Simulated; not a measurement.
A crystal relaxed with r2SCAN in a plane-wave code has space group P4/mmm (No. 123) and a = 4.297 Å, c = 6.077 Å.

| atom | site | x | y | z |
| --- | --- | --- | --- | --- |
| Xx | 1a | 0.0000 | 0.0000 | 0.0000 |
| Ca | 1b | 0.0000 | 0.0000 | 0.5000 |
| Te | 1d | 0.5000 | 0.5000 | 0.5000 |
| Ca | 1c | 0.5000 | 0.5000 | 0.0000 |

r2SCAN gives a direct gap of 2.20 eV at Γ. The HSE06 gap is direct at Γ: 2.66 eV. Meshes: r2SCAN 6×6×4, HSE06 4×4×4. r2SCAN's ε∞ is 5.3 along x and y, 5.2 along z.

Question: Which element is Xx?
A. S
B. Se
C. O

Answer: A. Xx is S: Ca2TeS as one 4-atom ordering (P4/mmm) on the rocksalt lattice. Around S lie 6 Ca at 3.04 Å; around Ca lie 2 S at 3.04 Å and 4 Te at 3.04 Å; around Te lie 6 Ca at 3.04 Å; around Ca lie 2 Te at 3.04 Å and 4 S at 3.04 Å.

(Calculated; spin-unpolarised; the phase may be known or hypothetical.)

Spin-orbit coupling is left out, which matters wherever the heavy atoms make up the band edges.

The meshes of the hybrids are coarse, so their gaps aren't converged to the digits shown.

Run times: 7 timed runs behind this (inputs of 4 atoms) needed 12 s to 3.7 min of wall time each (median 33 s), on 2 threads of AMD EPYC 7R43 (Zen 3). Among them: r2SCAN single point, 12 s; HSE06 single point, 3.3 min. Each time covers all that its run computed. The hosts were shared with other jobs. The program was a development build.
